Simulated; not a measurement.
System: Hf₂Ni₇, a cell derived from the structure in space group 12 by a strain and random displacements, 9 atoms in the cell.

```
Hf Ni
1.0
     4.61025   -0.02861    0.00254
     2.33027   -4.04467    0.04534
     1.71508    0.05413   -6.03843
Hf Ni
2 7
Direct
  0.48295 0.75941 0.35629
  0.72225 0.71425 0.79860
  0.08892 0.23911 0.06727
  0.58931 0.26040 0.08745
  0.79463 0.06425 0.41777
  0.38903 0.39263 0.72041
  0.08141 0.05527 0.72302
  0.13580 0.41564 0.43333
  0.11005 0.75774 0.05606
```

Theory: PBE, plane waves, PAW datasets (generated soft set 1).

Cutoff 420 eV; k-mesh 3×3×2 Γ-centred; Fermi–Dirac smearing of 0.15 eV; starting moments Ni3 2, Ni4 2, Ni5 2, Ni6 2, Ni7 2, Ni8 2, Ni9 2 μB; no spin–orbit coupling.

As given, the pressure is 8.99 GPa.

```csv
atom,Fx (eV/Å),Fy (eV/Å),Fz (eV/Å),moment (μB)
Hf1,-0.154,0.664,0.857,0.00
Hf2,-0.145,-0.811,-0.581,0.00
Ni3,1.866,-1.133,-0.603,0.00
Ni4,-1.012,0.402,0.719,0.00
Ni5,0.700,0.007,0.262,0.00
Ni6,0.827,-0.112,-0.883,0.00
Ni7,-0.620,-0.040,-0.205,0.00
Ni8,-0.511,-0.283,1.292,0.00
Ni9,-0.951,1.306,-0.859,0.00
```

Question: The cell is scaled to 98 % of its volume at fixed fractional coordinates. What happens?

Answer: The pressure increases by 4.673 GPa to 13.668 GPa, a clamped-ion bulk modulus of about 231 GPa at this volume, and the free energy changes by +17.6 meV/atom.

| atom | Fx (eV/Å) | Fy (eV/Å) | Fz (eV/Å) | moment (μB) |
| --- | --- | --- | --- | --- |
| Hf1 | -0.144 | 0.713 | 0.937 | 0.00 |
| Hf2 | -0.168 | -0.877 | -0.641 | 0.00 |
| Ni3 | 1.996 | -1.210 | -0.652 | 0.00 |
| Ni4 | -1.090 | 0.427 | 0.768 | 0.00 |
| Ni5 | 0.758 | 0.009 | 0.257 | 0.00 |
| Ni6 | 0.901 | -0.110 | -0.931 | 0.00 |
| Ni7 | -0.676 | -0.041 | -0.200 | 0.00 |
| Ni8 | -0.563 | -0.308 | 1.380 | 0.00 |
| Ni9 | -1.014 | 1.397 | -0.918 | 0.00 |

The stress includes the program's correction for the finite plane-wave basis.

All starting moments vanished in the run, so it ended non-magnetic; a magnetic state may lie lower. The k-mesh is coarse, so these values belong to this mesh and can lie far from the converged ones.
